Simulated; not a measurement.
input.yaml

```yaml
crystal:
  lattice:
    - [2.3654961991, 0.0, 0.0]
    - [0.0, 2.3654961991, 0.0]
    - [0.0, 0.0, 2.3654961991]
  atoms:
    - { symbol: Co, position: [0.0, 0.0, 0.0], spin: 1.944 }
hamiltonian:
  xc: rpbe
  pseudopotentials:
    kind: paw
    paw:
      Co: "pseudopotentials/Co.paw"
basis:
  ecutwfc: 420
  fft_grid_basis: typed
kpoints:
  mp_grid: { grid: [15, 15, 15], shift: [0, 0, 0] }
magnetization:
  spin_polarized: true
scf:
  occupations: { method: fermi_dirac, width: 0.05 }
  lower_state_search: "off"
output:
  stress: true
```

and its output:

```
Engine: dft, aarch64-unknown-linux-gnu
Pseudopotentials: kind: paw
Pseudopotential: Co, paw, valence charge 17, recommended cutoff 420 eV (normal) 
Functional definition: RPBE
  parameter kappa = 0.804
  parameter beta = 0.06672455060314922
  exchange = rpbe_x(kappa = kappa, mu = beta*pi^2/3)
  correlation = pbe_c(beta = beta)
Crystal: 1 atoms, lattice volume = 13.236 Å³
Basis set: ecut = 420 eV, 251 PW (Γ)
Bands: 14, of which v1, the nominal top of the filled ones, is band 9 counted from 1 (8 counted from 0)
Symmetry: 48 space group operations
Space group: Pm-3m (ITA 221), of the structure as read, at distance tolerance 2.4e-5 Å
Magnetic group: BNS 221.92 (UNI 1594), of the structure as read, at distance tolerance 2.4e-5 Å
k-points: 120 of 3375
Non-local potential: Co, projectors of the file, l = 0: 3, l = 1: 2, l = 2: 3, l = 3: 1
PAW form: soft (Blöchl's): semilocal exchange-correlation on the pseudo side does not see the compensation charge
PAW frozen core: Co, regenerated for the run's functional, and the local potential with it (the file was generated under x = pbe(κ = 0.804, μ = 0.2195149727645171), c = pbe(β = 0.06672455060314922))
PAW one-centre angular grid: Co, 590 points (default); XC on 64 Gauss nodes
Initial density: superposition of atomic densities (chi_scale 0.1, normalization cell)
Starting moments: Σ|m| = 1.944 μB on 1 of 1 site
Initial wavefunctions: pseudopotential atomic-orbital guess
Functional: x = rpbe, c = pbe(β = 0.06672455060314922)
iter 1 solved again at ethr=8.59e-4 eV; its pass at ethr=3.10e-3 eV (dr2=1.46e-1 eV) is discarded
SCF iter   1: F=—  HF=-5130.188093 eV  |F-HF|=—  |Δ(HF+E_count)|=         —  Δρ=4.52e-2 (↑4.52e-2 ↓2.75e-2)  dr2=1.46e-1  dr2_m=1.22e-1  M=1.850 μB ∫|m|=1.861 μB  β_m=1.00  ethr=8.59e-4  ⟨swp⟩=1.0  Hψ=22133  notcnv=0
SCF iter   2: F=—  HF=-5130.208203 eV  |F-HF|=—  |Δ(HF+E_count)|=   2.01e-2  Δρ=1.57e-2 (↑1.28e-2 ↓1.57e-2)  dr2=2.00e-2  dr2_m=1.36e-2  M=1.856 μB ∫|m|=1.913 μB  β_m=1.00  ethr=8.59e-4  ⟨swp⟩=2.8  Hψ=5860  notcnv=0
SCF iter   3: F=—  HF=-5130.232965 eV  |F-HF|=—  |Δ(HF+E_count)|=   2.48e-2  Δρ=8.80e-3 (↑7.14e-3 ↓8.80e-3)  dr2=8.48e-3  dr2_m=1.88e-3  M=1.866 μB ∫|m|=1.942 μB  β_m=1.00  ethr=1.17e-4  ⟨swp⟩=2.0  Hψ=5051  notcnv=0  defer=19
SCF iter   4: F=—  HF=-5130.258574 eV  |F-HF|=—  |Δ(HF+E_count)|=   2.56e-2  Δρ=3.19e-3 (↑3.19e-3 ↓1.75e-3)  dr2=1.56e-4  dr2_m=6.85e-4  M=1.876 μB ∫|m|=1.960 μB  β_m=1.00  ethr=4.99e-5  ⟨swp⟩=2.4  Hψ=6294  notcnv=0  defer=20
SCF iter   5: F=—  HF=-5130.276006 eV  |F-HF|=—  |Δ(HF+E_count)|=   1.74e-2  Δρ=2.10e-3 (↑1.26e-3 ↓2.10e-3)  dr2=9.92e-5  dr2_m=3.06e-4  M=1.884 μB ∫|m|=1.972 μB  β_m=1.00  ethr=9.19e-7  ⟨swp⟩=2.0  Hψ=5331  notcnv=0  defer=20
SCF iter   6: F=—  HF=-5130.286338 eV  |F-HF|=—  |Δ(HF+E_count)|=   1.03e-2  Δρ=2.27e-3 (↑9.12e-4 ↓2.27e-3)  dr2=3.85e-4  dr2_m=1.58e-4  M=1.890 μB ∫|m|=1.981 μB  β_m=0.30  ethr=5.83e-7  ⟨swp⟩=2.0  Hψ=5593  notcnv=0  defer=20
Mixer restart at iter 6: flushing history
spin-set hold released at iteration 6 (site moments contracting): the magnetisation degrees of freedom join the quasi-Newton model from the next iteration; the mixer history was flushed
SCF iter   7: F=—  HF=-5130.293067 eV  |F-HF|=—  |Δ(HF+E_count)|=   6.73e-3  Δρ=1.75e-3 (↑1.68e-3 ↓1.75e-3)  dr2=8.64e-5  dr2_m=2.48e-4  M=1.894 μB ∫|m|=1.985 μB  β_m=0.65  ethr=5.83e-7  ⟨swp⟩=2.0  Hψ=5749  notcnv=0  defer=20
SCF iter   8: F=—  HF=-5130.302465 eV  |F-HF|=—  |Δ(HF+E_count)|=   9.40e-3  Δρ=8.45e-3 (↑2.84e-3 ↓8.45e-3)  dr2=9.16e-3  dr2_m=1.14e-3  M=1.922 μB ∫|m|=2.014 μB  β_m=0.48  ethr=5.08e-7  ⟨swp⟩=2.6  Hψ=7105  notcnv=0  defer=22
SCF iter   9: F=—  HF=-5130.300711 eV  |F-HF|=—  |Δ(HF+E_count)|=   1.75e-3  Δρ=1.76e-3 (↑1.52e-3 ↓1.76e-3)  dr2=8.63e-6  dr2_m=3.21e-4  M=1.913 μB ∫|m|=2.007 μB  β_m=0.74  ethr=5.08e-7  ⟨swp⟩=2.5  Hψ=7188  notcnv=0  defer=40
SCF iter  10: F=—  HF=-5130.300836 eV  |F-HF|=—  |Δ(HF+E_count)|=   1.24e-4  Δρ=2.13e-4 (↑2.13e-4 ↓1.08e-4)  dr2=7.54e-6  dr2_m=5.29e-7  M=1.916 μB ∫|m|=2.010 μB  β_m=0.87  ethr=5.08e-8  ⟨swp⟩=2.0  Hψ=5550  notcnv=0  defer=40
SCF iter  11: F=—  HF=-5130.300835 eV  |F-HF|=—  |Δ(HF+E_count)|=   3.88e-7  Δρ=5.80e-5 (↑4.68e-5 ↓5.80e-5)  dr2=7.48e-7  dr2_m=2.43e-8  M=1.916 μB ∫|m|=2.011 μB  β_m=0.93  ethr=4.44e-8  ⟨swp⟩=1.0  Hψ=3296  notcnv=0  defer=40
SCF iter  12: F=-5130.300835 eV  HF=-5130.300835 eV  |F-HF|=3.35e-10  |Δ(HF+E_count)|=   1.17e-7  Δρ=3.51e-6 (↑1.33e-6 ↓3.51e-6)  dr2=5.11e-10  dr2_m=4.10e-10  M=1.916 μB ∫|m|=2.011 μB  ethr=5.88e-10  ⟨swp⟩=2.6  Hψ=11660  notcnv=0
SCF 1 converged in 12 iterations: F = -5130.300835 eV  dr2 = 5.11e-10
SCF converged after 12 iterations
Magnetization: 1.9163 μB (9.4582 up, 7.5418 down)
Absolute magnetization: 2.0106 μB (∫|ρ↑−ρ↓|, with the PAW one-centre terms)
Spin contamination: 0.0270 ħ² per cell (⟨S²⟩ above its minimum at these occupations)
Per-site moments (μB) at R_I (Å): [(1.9444759408862826, 0.97576718212875)]
Free energy (F): -5130.300835 eV
Harris-Foulkes:  -5130.300835 eV  (|F-HF|=3.35e-10)
Internal energy: -5130.287750 eV  (E = F + TS)
E sigma→0 (E₀):  -5130.294293 eV
Entropy (-TS):   -0.013085 eV (-13.085 meV/atom)
Fermi energy:    15.061732 eV
--- Per-component energies (eV) ---
  E_band       = -308.722571
  E_kinetic    = 451.555487
  E_local      = -3204.037445  (includes V_loc(G=0)·N_el)
  E_nonlocal   = 457.214748
  E_hartree    = 1341.190347
  E_xc         = -157.659254
  E_vxc        = -202.976378  (∫ρ·V_xc dr)
  E_paw        = -1522.748571  (= ΣΔE_a)
  E_vpaw       = -492.861105  (= ΣTr[D̂ρ^β])
  E_aug_tail   = 0.000066  (compensation charges beyond the density's cutoff)
  E_ewald      = -2495.756809
  E_core_change = -0.046320  (= ΣΔE_core)
  E_smearing   = -0.013085  (= −TS)
  E_closure    = 0.000000  (closes the sum)
  Σ components = -5130.300835   (vs F -5130.300835, Δ=0.00e0)
--- Stress (GPa, compression-positive) ---
        0.090705       0.000000       0.000000
        0.000000       0.090705       0.000000
        0.000000       0.000000       0.090705
  P = ⅓ Tr σ = 0.0907 GPa (0.907 kbar)
```

The RPBE equation of state behind this needed 1.7 s of wall time on 2 threads (processor not recorded). The program was a development build.
